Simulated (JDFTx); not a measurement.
# TiP under changes of volume

One of the cells (21.376 Å³/atom); the others are scaled copies at fixed shape and fractional positions:

```
Ti P
1.0
     0.00000    2.77530    2.77530
     2.77530    0.00000    2.77530
     2.77530    2.77530    0.00000
Ti P
1 1
Direct
  0.50000 0.50000 0.50000
  0.25000 0.25000 0.25000
```

The cell was built by a generator and needn't be a form met in nature.

- Program: JDFTx 1.7.0 (patched build)
- Functional: PBE
- Potentials or basis: PseudoDojo-SR-PBE-0.5-standard with smoothed tails
- Cutoff: 1143 eV
- Density cutoff: 9143 eV
- k mesh: 8 × 8 × 8
- Occupations: fermi-dirac, width 0.05 eV
- Spin: no spin polarisation

```csv
volume (Å³/atom),energy over the lowest point (meV/atom),pressure (GPa)
20.094,22.74,6.0
20.521,9.70,3.8
20.949,2.29,1.8
21.376,0.00,0.0
21.804,2.35,-1.7
22.231,?,?
22.659,19.27,-4.5
```

Q: What does the run at 22.231 Å³/atom give?

A: Energy over the lowest point 8.90 meV/atom; pressure -3.2 GPa.

Worked out: A Birch-Murnaghan fit of order 3 (a polynomial in V^(-2/3)) to the other rows has its minimum at 21.37 Å³/atom with B0 = V·E''(V) = 87 GPa and B' = 3.9. It gives 8.89 meV/atom at 22.231 Å³/atom, against the run's 8.90, and -dE/dV = -3.2 GPa, against -3.2.

Energies are extrapolated to zero smearing.

Run times: 7 timed runs behind this (PBE equation of state; inputs of 2 atoms) needed 2 to 2.1 min of wall time each (median 2.1 min), on one thread of Arm Neoverse V1. Launch command: `jdftx -c 1 -i TiP.in -o TiP.out`. The hosts were shared with other jobs.
